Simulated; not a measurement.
A 14-atom cell of SiC2N4 built on β-Si3N4 (relaxed group P2_1/m) at its r2SCAN geometry, run in a PAW code at 2 levels of theory. The calculation is spin-unpolarised, and the structure need not be a phase that has been made.

The r2SCAN input:
```yaml
crystal:
  lattice:
    - [6.779071564, 0.0, 0.0291297872]
    - [0.0, 2.5787293726, 0.0]
    - [-3.3644527219, 0.0, 5.984447577]
  atoms:
    - { symbol: Si, position: [0.3939867272, 0.25, 0.1701158494] }
    - { symbol: C, position: [0.1659007608, 0.75, 0.7552195445] }
    - { symbol: C, position: [0.2112302117, 0.75, 0.4171336744] }
    - { symbol: C, position: [0.7887697883, 0.25, 0.5828663256] }
    - { symbol: C, position: [0.8340992392, 0.25, 0.2447804555] }
    - { symbol: Si, position: [0.6060132728, 0.75, 0.8298841506] }
    - { symbol: "N", position: [0.6838255604, 0.25, 0.3390594037] }
    - { symbol: "N", position: [0.3161744396, 0.75, 0.6609405963] }
    - { symbol: "N", position: [0.2810016815, 0.25, 0.3463637431] }
    - { symbol: "N", position: [0.3029052914, 0.75, -0.0046843663] }
    - { symbol: "N", position: [0.970894195, 0.75, 0.311993857] }
    - { symbol: "N", position: [0.029105805, 0.25, 0.688006143] }
    - { symbol: "N", position: [0.7189983185, 0.75, 0.6536362569] }
    - { symbol: "N", position: [0.6970947086, 0.25, 1.0046843663] }
kpoints:
  mp_grid: { grid: [4, 10, 4] }
  band_path:
    path:
      - [0.0, 0.0, 0.0]
      - [0.0, 0.5, 0.0]
      - [0.0, 0.5, 0.5]
      - [0.0, 0.0, 0.5]
      - [-0.5, 0.0, 0.5]
      - [-0.5, 0.5, 0.5]
      - [-0.5, 0.5, 0.0]
      - [-0.5, 0.0, 0.0]
      - [0.0, 0.145833, 0.0]
      - [-0.5, 0.348958, -0.5]
    npoints: 1
hamiltonian:
  xc: r2scan
scf:
  occupations: { method: fixed }
  n_extra_bands: 7
output:
  forces: true
  stress: true
  eigenvalues: true
```

Main results, then, where recorded, the levels near the gap in eV from the Fermi energy (columns number the bands from 0), one row a point of the path (Γ, Z, D, B, A, E, C₂, Y₂, Γ–Z (0.29), A–E (0.70)):
```
Crystal: 14 atoms, lattice volume = 104.869 Å³
Symmetry: 4 space group operations
Space group: P21/m (ITA 11)
```
```
Basis set: ecut = 500 eV, 2699 PW (Γ)
Bands: 39, of which v1, the nominal top of the filled ones, is band 32 counted from 1 (31 counted from 0)
k-points: 60 of 160
Free energy (F): -5361.875888 eV
Fermi energy:    10.692732 eV
--- Forces (eV/Å), atoms counted from 1 ---
  atom   1  Si    -0.00151      0.00000      0.00169
  atom   2  C       0.00041      0.00000    -0.00270
  atom   3  C     -0.00148      0.00000      0.00252
  atom   4  C       0.00148      0.00000    -0.00252
  atom   5  C     -0.00041      0.00000      0.00270
  atom   6  Si      0.00151      0.00000    -0.00169
  atom   7  N     -0.00146      0.00000      0.00348
  atom   8  N       0.00146      0.00000    -0.00348
  atom   9  N       0.00246      0.00000    -0.00302
  atom  10  N     -0.00101      0.00000    -0.00111
  atom  11  N       0.00152      0.00000    -0.00178
  atom  12  N     -0.00152      0.00000      0.00178
  atom  13  N     -0.00246      0.00000      0.00302
  atom  14  N       0.00101      0.00000      0.00111
--- Stress (GPa, compression-positive) ---
        0.007151       0.000000       0.019763
        0.000000      -0.001227       0.000000
        0.019766       0.000000       0.010891
  P = ⅓ Tr σ = 0.0056 GPa (0.056 kbar)
```
```tsv
band_27	band_28	band_29	band_30	band_31	band_32	band_33	band_34
-1.640	-1.526	-0.495	-0.400	-0.201	3.028	3.615	3.648
-2.754	-2.214	-2.214	-1.882	-1.882	3.336	3.336	5.216
-2.766	-2.193	-2.193	-1.509	-1.509	3.103	3.103	6.223
-2.388	-1.849	-0.628	-0.330	-0.236	3.262	3.620	3.899
-2.352	-1.506	-1.056	-0.288	-0.203	3.244	3.419	4.545
-2.959	-2.019	-2.019	-1.755	-1.755	3.427	3.427	6.024
-2.772	-2.322	-2.322	-1.508	-1.508	4.067	4.067	5.472
-2.461	-1.442	-0.921	-0.335	-0.188	3.372	3.480	4.228
-1.888	-1.598	-1.570	-1.215	0.027	3.897	4.884	5.016
-2.518	-2.320	-2.231	-1.674	-1.120	3.002	3.759	5.966
```

With r2SCAN the valence top lies at Γ–Z (0.29 of the way from Γ) and the conduction bottom at A–E (0.70 of the way from A), 2.98 eV higher; the smallest vertical gap, at Γ, is 3.23 eV. The lowest empty level at Γ lies only 26 meV higher, so the place of the conduction bottom isn't settled.

PBE0. Against the first input these blocks differ (the band path and keys that only write files left aside):
```yaml
kpoints:
  mp_grid: { grid: [4, 6, 4] }
hamiltonian:
  xc: pbe0
```

```
Basis set: ecut = 420 eV, 2083 PW (Γ)
Bands: 39, of which v1, the nominal top of the filled ones, is band 32 counted from 1 (31 counted from 0)
k-points: 40 of 96
Exchange kernel: α = 0.2500, full range, Wigner–Seitz truncation, v(0) = 15646.5161 eV·Å³, q-mesh 4×6×4
hybrid outer 1: dexx = +4.264e-2 eV, tail = 1.07e-4 eV
hybrid outer 2: dexx = +5.560e-6 eV, tail = 4.69e-8 eV, Δε = 2.88e-3 eV, ΔF = 8.76e-3 eV/Å
Free energy (F): -5346.317518 eV
Fermi energy:    9.620782 eV
--- Forces (eV/Å), atoms counted from 1 ---
  atom   1  Si      0.10306      0.00000    -0.00089
  atom   2  C     -0.09120      0.00000    -0.04229
  atom   3  C       0.13900      0.00000    -0.01335
  atom   4  C     -0.13900      0.00000      0.01335
  atom   5  C       0.09120      0.00000      0.04229
  atom   6  Si    -0.10306      0.00000      0.00089
  atom   7  N       0.15420      0.00000      0.16085
  atom   8  N     -0.15420      0.00000    -0.16085
  atom   9  N     -0.31854      0.00000      0.19111
  atom  10  N     -0.00709      0.00000    -0.21086
  atom  11  N     -0.17169      0.00000    -0.11159
  atom  12  N       0.17169      0.00000      0.11159
  atom  13  N       0.31854      0.00000    -0.19111
  atom  14  N       0.00709      0.00000      0.21086
--- Stress (GPa, compression-positive) ---
       -3.776727       0.000000       0.094012
        0.000000      -4.716999       0.000000
        0.093989       0.000000      -3.895121
  P = ⅓ Tr σ = -4.1296 GPa (-41.296 kbar)
```
```tsv
band_27	band_28	band_29	band_30	band_31	band_32	band_33	band_34
-1.680	-1.622	-0.528	-0.356	-0.200	4.923	5.524	5.634
-2.859	-2.354	-2.354	-2.012	-2.012	5.023	5.023	6.996
-2.889	-2.330	-2.330	-1.591	-1.591	4.815	4.815	8.116
-2.482	-1.975	-0.657	-0.304	-0.229	5.231	5.414	5.869
-2.446	-1.611	-1.072	-0.290	-0.159	5.198	5.348	6.481
-3.115	-2.115	-2.115	-1.862	-1.862	5.150	5.150	7.867
-2.877	-2.467	-2.467	-1.609	-1.609	5.761	5.761	7.294
-2.586	-1.480	-0.963	-0.329	-0.151	5.344	5.412	6.136
-1.975	-1.700	-1.627	-1.235	0.011	5.690	6.665	7.001
-2.655	-2.451	-2.281	-1.778	-1.208	4.729	5.475	7.812
```

With PBE0 the valence top lies at Γ–Z (0.29 of the way from Γ) and the conduction bottom at A–E (0.70 of the way from A), 4.72 eV higher; the smallest vertical gap, at Γ, is 5.12 eV. With the atoms held, the mean pressure is -4.1 GPa (compression positive). (The program warns that its thresholds are loose for a hybrid's stress.)

Small level splittings and stresses of the hybrids carry the error of their coarser meshes.

Totals of different functionals can't be compared.

Wall times with 14 atoms in the input: PBE band structure, 5.5 s; r2SCAN single point, 6 s; r2SCAN relaxation, 13 s; PBE relaxation, 21 s; PBE0 single point, 1.9 min. They ran on one NVIDIA H100 GPU, with 2 threads of AMD EPYC 7R13 (Zen 3). The times give a sense of scale, and aren't a controlled comparison. The hosts were shared, and the program was a development build.
